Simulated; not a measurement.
# LuTe: the cost of one run

Computed with an electronic-structure code (DFT PBEsol, scalar-relativistic, plane waves, PAW, unless a step's input says otherwise).

### Step 1. The starting structure

It takes space group Fm-3m (No. 225, cubic). The conventional cell has a = 5.951 Å, b = 5.951 Å, c = 5.951 Å, α = 90.00°, β = 90.00°, γ = 90.00°. Lu (site symmetry m-3m) is surrounded by 6 Te at 2.98 Å. Around Te (site symmetry m-3m) lie 6 Lu at 2.98 Å.

Coordinates:

```
Lu Te
1.0
     0.00000    2.97541    2.97541
     2.97541    0.00000    2.97541
     2.97541    2.97541    0.00000
Lu Te
1 1
Direct
  0.50000 0.50000 0.50000
  0.00000 0.00000 0.00000
```

It is the result of an earlier relaxation at this level (volume 26.34 Å³/atom; gap on the mesh: none (metal)).

### Step 2. The scan

The energy is mapped over two homogeneous strains (x along [1 0 0], y along [0 1 0], z along [0 0 1] of the conventional cell).

The axes are (1) strain +e along x and -e along y: 7 values from −4.00 %; (2) strain +e along z and -e/2 along x and y: 7 values from −4.00 %.

Nothing else is relaxed (symmetry fixes all fractional coordinates). Energies count from the relaxed crystal. Points are written as (first, second).

### Step 3. Grid point (−1.33 %, −4.00 %)

Input file input.yaml:

```yaml
crystal:
  lattice:
    - [0.0, 3.0744943766, 2.8563965949]
    - [2.9953483876, 0.0, 2.8563965949]
    - [2.9953483876, 3.0744943766, 0.0]
  atoms:
    - { symbol: Lu, position: [0.5, 0.5, 0.5] }
    - { symbol: Te, position: [0.0, 0.0, 0.0] }
basis:
  ecutwfc: 420
kpoints:
  mp_grid: { grid: [14, 14, 14] }
hamiltonian:
  xc: pbesol
scf:
  occupations: { method: gaussian, width: 0.15 }
output:
  forces: true
  stress: true
  eigenvalues: true
```

Run with:

```sh
dft run input.yaml --threads 2 --pin off --max-ram 5120MiB --backend cpu --events-out ev --progress --plain --runs-dir out
```

What time and memory should one allow on 2 threads of Arm Neoverse V1, shared host?

About 17 s, with a peak of 0.67 GiB.
